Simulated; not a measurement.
## Relaxing chromium (hcp)

Computed with an electronic-structure code, DFT, revPBE, plane waves (420 eV) with PAW, scalar-relativistic. (PAW data from PBE, frozen cores regenerated.)

k-point mesh 14×14×8, Fermi-Dirac smearing 0.05 eV, starting moments 1.50 ×2 μB. Cell and atoms relax.

Starting structure:

```yaml
crystal:
  lattice:
    - [2.569259227, 0.0, 0.0]
    - [-1.2846296135, 2.2250437595, 0.0]
    - [0.0, 0.0, 4.1956003177]
  atoms:
    - { symbol: Cr, position: [0.3333333333, 0.6666666667, 0.25], spin: 1.5 }
    - { symbol: Cr, position: [0.6666666667, 0.3333333333, 0.75], spin: 1.5 }
hamiltonian:
  xc: revpbe
  pseudopotentials:
    kind: paw
    paw:
      Cr: "pseudopotentials/Cr.paw"
basis:
  ecutwfc: 420
  fft_grid_basis: typed
kpoints:
  mp_grid: { grid: [14, 14, 8], shift: [0, 0, 0] }
magnetization:
  spin_polarized: true
scf:
  occupations: { method: fermi_dirac, width: 0.05 }
relax:
  max_steps: 60
  f_tol: 0.01
  cell: {}
output:
  write_density: true
  write_potential: true
  elf: true
  volumetric_format: npy
```

The pressure at the start is 1.6 GPa. By how much does the volume change?

From 11.99 to 12.10 Å³ per atom, 0.9 %. The final cell has a = 2.498 Å, c = 4.479 Å (c/a = 1.793).

How much energy does the relaxation gain?

47.1 meV per atom.

Which magnetic state does it end in?

non-magnetic.

Cost: the revPBE relaxation behind this (2 atoms in its input) took 32 s (wall time) on 2 threads of Arm Neoverse V2. The host was shared with other jobs. The program was a development build.
